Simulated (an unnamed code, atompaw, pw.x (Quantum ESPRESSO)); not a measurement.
Equation-of-state test of one PAW (atompaw) potential (lithium (Li))

| Quantity | Value |
| --- | --- |
| Element | lithium |
| Generator | atompaw 4.2.0.5 |
| Type | PAW |
| Functional | PBE |
| Relativity | scalar-relativistic |
| Frozen core | none |
| Valence charge | 3 |
| Reference configuration | 1s2 2s0.5 2p0.5 |
| Partial waves | 1s (bound); 2s (bound); 2p (bound); 2p channel at 2.65 Ry; 3d channel at -0.15 Ry; 3d channel at 1.2 Ry |
| Local potential | vpsmatchnc scheme with l = 3 at 0 Ry, radius 2.65 bohr |
| Core correction | none |
| Augmentation charge | besselshape compensation charge, radius 2.40 bohr; PAW radius 3.00 bohr; waves and projectors: bloechl |

Atomic tests: cutoffs needed: 15 Ry and 21 Ry (the cutoffs (Ry, on a coarse ladder) from which the occupation-weighted sum of valence levels, in a spherical-Bessel basis at the reference potential, stays within 10 and 1 mRy of its value at 400 Ry); ghost test: no extra level below or beside the all-electron valence levels (s, p, d, f tested) (spherical-Bessel basis up to 400 Ry, 20 bohr box); lowest eigenvalue of the overlap operator: 0.04 (d channel).

Crystal test: bcc Li in pw.x 7.5, no spin, 13³ k-points, Fermi–Dirac smearing 0.01 Ry, cutoffs 40/400 Ry. The lattice is a test structure that the element need not adopt, and mesh and smearing are coarse.

pw.x input:

```
&control
  calculation='scf', prefix='x', pseudo_dir='./', outdir='./tmp', tstress=.true., disk_io='none'
/
&system
  ibrav=0, nat=1, ntyp=1, ecutwfc=40, ecutrho=400, nbnd=8,
  occupations='smearing', smearing='fd', degauss=0.01
/
&electrons
  conv_thr=1e-09, mixing_beta=0.4, electron_maxstep=70
/
ATOMIC_SPECIES
Li 1.0 Li.UPF
CELL_PARAMETERS angstrom
  -1.72048458 1.72048458 1.72048458
  1.72048458 -1.72048458 1.72048458
  1.72048458 1.72048458 -1.72048458
ATOMIC_POSITIONS crystal
Li 0.0000 0.0000 0.0000
K_POINTS automatic
13 13 13 0 0 0
```

```bash
pw.x < Li.scf.in > Li.scf.out
```

How does the run end?

It converges; the pressure is 0.08 GPa against -0.05 GPa from all-electron LAPW. The largest radius (3.00 bohr) exceeds half the bond length (2.82 bohr), so the spheres overlap, which is one possible source of error among others. The log shows:

```
     lattice parameter (alat)  =       5.6313  a.u.
     unit-cell volume          =     137.4703 (a.u.)^3
     number of electrons       =         3.00
     number of Kohn-Sham states=            8
     kinetic-energy cutoff     =      40.0000  Ry
     charge density cutoff     =     400.0000  Ry
     scf convergence threshold =      1.0E-09
     Exchange-correlation= SLA PW PBX PBC
     number of k points=    84  Fermi-Dirac smearing, width (Ry)=  0.0100
     iteration #  1     ecut=    40.00 Ry     beta= 0.40
     total energy              =     -15.04173979 Ry
     estimated scf accuracy    <       0.00062392 Ry
     iteration #  2     ecut=    40.00 Ry     beta= 0.40
     total energy              =     -15.04378126 Ry
     estimated scf accuracy    <       0.00018294 Ry
     iteration #  3     ecut=    40.00 Ry     beta= 0.40
     total energy              =     -15.04394399 Ry
     estimated scf accuracy    <       0.00001076 Ry
     iteration #  4     ecut=    40.00 Ry     beta= 0.40
     total energy              =     -15.04395016 Ry
     estimated scf accuracy    <       0.00000068 Ry
     iteration #  5     ecut=    40.00 Ry     beta= 0.40
     total energy              =     -15.04395094 Ry
     estimated scf accuracy    <          7.6E-09 Ry
     iteration #  6     ecut=    40.00 Ry     beta= 0.40
     the Fermi energy is     1.6013 ev
!    total energy              =     -15.04395105 Ry
     estimated scf accuracy    <          5.2E-11 Ry
     smearing contrib. (-TS)   =      -0.00211271 Ry
     The total energy is F=E-TS. E is the sum of the following terms:
     one-electron contribution =     -10.74578533 Ry
     hartree contribution      =       1.23826720 Ry
     xc contribution           =      -2.17205542 Ry
     ewald contribution        =      -5.03700959 Ry
     one-center paw contrib.   =       1.67474480 Ry
     convergence has been achieved in   6 iterations
          total   stress  (Ry/bohr**3)                   (kbar)     P=        0.82
     Message from routine punch:
     Nothing written, as per user request (disk_io='none')
```

One of the runs behind this, made with atompaw, took 0.91 s of wall time on one thread of AMD EPYC 7R43. Command: `atompaw < Li.input > Li.log`. The machine was shared, so the time is rough.
